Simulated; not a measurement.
This Al3O2 structure is the end of a relaxation. The cell was found from a structure generator's guess, not taken from experiment.

Level of theory: DFT PBE, scalar-relativistic, plane waves, PAW. Cutoff 420 eV, Γ-centred mesh, Gaussian smearing, no spin polarisation.

```
Al O
1.0
     4.20963    0.00000    0.00000
     0.00000    4.20963    0.00000
     0.00000    0.00000    4.20963
Al O
3 2
Direct
  0.00000 0.50000 0.50000
  0.50000 0.00000 0.50000
  0.50000 0.50000 0.00000
  0.50000 0.50000 0.50000
  0.00000 0.00000 0.00000
```

The zero of energy is the elements' standard structures at the same level (O₂ as a molecule); no fitted shifts are applied.

(1) Find its symmetry and describe it.

(2) How far does it lie from the elements in energy?

(3) Is it a metal?

## Answers

(1) Pm-3m (No. 221). Conventional cell: a = 4.210 Å. Al is surrounded by 2 O at 2.10 Å, 4 O at 2.98 Å and 8 Al at 2.98 Å; O on its first site has 6 Al at 2.10 Å; O on its second site has 12 Al at 2.98 Å (long contacts).

(2) +0.02 eV/atom. The formation energy is too near zero to say whether this cell lies below the elements.

(3) Yes, bands cross the Fermi level on the 10×10×10 mesh.

The last run used a 10×10×10 mesh for its 5-atom cell and Gaussian smearing of 0.10 eV. The k mesh leaves some 4 meV/atom of noise in the energy of each metallic cell. An odd number of electrons in the primitive cell allows no gap without spin; a larger cell or a magnetic state could open one. The cell is a metal run without spin; a magnetic state may lie lower. Symmetry constrained the relaxation, so the result can be a saddle point. Another cell of Al3O2 relaxed alike, in P-3m1, lies 1.78 eV/atom lower, so this cell isn't the stable form at this level.

Wall-clock times with 5 atoms in the input, where recorded: PBE single point (3 runs), 0.56 to 2.6 s each; PBE cell relaxation (3 runs), 4 to 48 s each. They ran on one thread of Intel Xeon 6975P-C (Granite Rapids). Launch command: `dft run input.yaml --threads 1 --pin off --max-ram 2560MiB --backend cpu --events-out ev --progress --plain --runs-dir out`. Each time covers all that its run computed. The hosts were shared, so the times are rough. The program was a development build.
